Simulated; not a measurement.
Equation of state of iridium, omega (AlB2-type)

Level of theory: DFT, PBE, plane waves (420 eV) with PAW, scalar-relativistic.

The cell is scaled uniformly from the relaxed one, with fractional coordinates and shape fixed. Energies are extrapolated to zero smearing, pressures are those at the given smearing. Magnetic state: spin not included.

| V (Å³/atom) | E − E₀ (meV/atom) | P (GPa) |
| --- | --- | --- |
| 13.178 | 274.5 | 56.60 |
| 13.777 | 110.2 | 33.01 |
| 14.376 | 24.3 | 14.48 |
| 14.975 | 0.0 | -0.06 |
| 15.574 | 24.0 | -11.45 |
| 16.173 | 85.7 | -20.32 |
| 16.772 | 176.8 | -27.18 |

Problem. Fit a third-order Birch-Murnaghan equation.

Solution. V₀ = 14.95 Å³/atom, B₀ = 323 GPa, B₀′ = 5.1.

Time and hardware: 7 timed runs behind this (PBE equation of state) needed 6 to 8.1 s of wall time each (median 6.7 s), on one thread of Intel Xeon Platinum 8259CL (Skylake/Cascade Lake). Shared hosts; development build.
